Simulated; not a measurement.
Cu Kα1 powder pattern (kinematic, no thermal factors).
2θ (°) (relative intensity): 18.50 (5), 26.28 (41), 32.33 (100), 37.50 (79), 42.13 (4), 46.37 (18), 54.08 (54), 57.66 (2), 61.10 (8), 64.43 (42), 67.67 (18), 70.84 (1), 73.94 (9), 80.02 (9), 83.02 (1), 85.99 (5), 88.96 (19)

The pattern is computed from a structure relaxed with DFT PBE, scalar-relativistic, plane waves, PAW. No spin polarisation. Its elements are Se, Ti, W.

Problem. Give the structure.

Solution. TiWSe3.
Space group Pm-3m (No. 221). a = 4.792 Å, b = 4.792 Å, c = 4.792 Å, α = 90.00°, β = 90.00°, γ = 90.00°
```json
{"atom": "Ti", "site": "1a", "symmetry": "m-3m", "x": "0.0000", "y": "0.0000", "z": "0.0000"}
{"atom": "W", "site": "1b", "symmetry": "m-3m", "x": "0.5000", "y": "0.5000", "z": "0.5000"}
{"atom": "Se", "site": "3d", "symmetry": "4/mm.m", "x": "0.5000", "y": "0.0000", "z": "0.0000"}
```

A pattern alone doesn't exclude other cells with like lines; this is the one computed.

Another cell of TiWSe3 relaxed alike, in P4mm, lies 0.83 eV/atom lower, so this cell isn't the stable form at this level.

The structure comes from a generated guess; another structure or a mixture of phases may lie lower.

Wall times with 5 atoms in the input, where recorded: PBE single point, 67 s; PBE cell relaxation (2 runs), 31 s to 5.7 min each. They ran on one thread of Arm Neoverse V2. This isn't a like-for-like benchmark. The hosts were shared with other jobs. The program was a development build.
